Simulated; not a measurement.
AlB₃As₄ as one 8-atom ordering (P-43m) on the zincblende lattice, relaxed with r2SCAN: it is cubic, P-43m (No. 215); conventional cell a = 5.038 Å, 15.99 Å³ an atom. B is surrounded by 4 As at 2.14 Å; As is surrounded by 3 B at 2.14 Å and 1 Al at 2.32 Å; Al is surrounded by 4 As at 2.32 Å. The primitive cell holds 8 atoms in 127.89 Å³. The calculation is non-magnetic, and the structure need not be a phase that has been made.

Computed values: Without spin-orbit coupling PBE's valence top is a threefold level at Γ and the gap is 0.901 eV; with it the level splits into four states above two, Δ₀ = 0.253 eV apart. HSE06 (4×4×4) gives a least gap of 1.57 eV, direct. r2SCAN's ε∞ is 10.05.

(1) What is the density?

(2) If the centre of gravity stays and the conduction band doesn't move, what gap follows with spin-orbit coupling?

(3) At what wavelength does absorption set in by HSE06, excitons left aside?

(4) What refractive index and reflectivity at normal incidence follow, below the gap and above the phonons?

Answers

(1) The cell holds 3 B, 4 As, 1 Al: M = 3×10.810 + 4×74.922 + 1×26.982 = 359.10 u in V = 127.89 Å³. ρ = 1.66054 × M/V = 1.66054 × 359.10/127.89 = 4.663 g/cm³, for the static r2SCAN lattice.

(2) The fourfold level rises by Δ₀/3 = 0.084 eV and the twofold one falls by 2Δ₀/3, so E_g ≈ 0.901 − 0.084 = 0.817 eV. The PBE+SOC run gives 0.822 eV, +0.005 eV from the estimate.

(3) λ = 1239.84 eV nm/E: 790 nm for the least gap.

(4) n = √10.05 = 3.170; R = ((n − 1)/(n + 1))² = (2.170/4.170)² = 27.1 % a face.

Only the levels marked +SOC include spin-orbit coupling.

The meshes of the hybrids are coarse, so their gaps aren't converged to the digits shown.

Run times: 6 timed runs behind this (inputs of 8 atoms) needed 7.8 to 79 s of wall time each (median 25 s), on 4 threads of Arm Neoverse V1. For example: PBE band structure, 7.8 s; r2SCAN relaxation, 16 s; PBE relaxation, 23 s; HSE06 single point, 68 s. Launch command: `dft run input.yaml --threads 4 --pin off --max-ram 6451MiB --backend cpu --events-out ev --progress --plain --runs-dir out`. The times give a sense of scale, and aren't a controlled comparison. The hosts were shared, so the times are rough. The program was a development build.
